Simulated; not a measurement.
Computed with DFT PBE, scalar-relativistic, plane waves, PAW. All cells share a 420 eV cutoff and Γ-centred k meshes spaced at most about 0.3 Å⁻¹ (about 0.25 or finer for metals, 2π included). No spin polarisation.

All energies are static (0 K, no zero-point motion).

Two relaxed structures of YBe:

A. Space group Cmmm (No. 65), orthorhombic, a = 6.625 Å, b = 6.997 Å, c = 3.425 Å. Y is surrounded by 4 Be at 2.87 Å, 4 Be at 3.07 Å, 5 Y at 3.30–3.42 Å and 1 Y at 3.69 Å; Be has 1 Be at 2.75 Å, 4 Y at 2.87 Å and 4 Y at 3.07 Å.

B. Space group Pm-3m (No. 221), cubic, a = 3.419 Å. Y is surrounded by 8 Be at 2.96 Å and 6 Y at 3.42 Å; Be has 8 Y at 2.96 Å and 6 Be at 3.42 Å.

Problem. Which is lower in energy, and by how much?

Solution. They are level within the accuracy (2 meV/atom apart, with A the lower in these runs). A has space group Cmmm (No. 65), 19.8 Å³/atom and no gap on its mesh; B has the caesium chloride type, space group Pm-3m (No. 221), 20.0 Å³/atom and no gap. Counting all near atoms (those within 1.25 times the shortest distance at each site; a plus sign parts nearer from farther groups), A has Y 13, Be 9+2 and B has Y 8+6, Be 8+6. Even the lower one lies +0.09 eV/atom against the reference forms of the elements (uncorrected), so neither is stable at this level. Origin: A, invented, then shaken at random and relaxed again; B, invented.

For metals, differences of a few meV/atom aren't resolved. Cells relaxed within their symmetry can be saddle points.
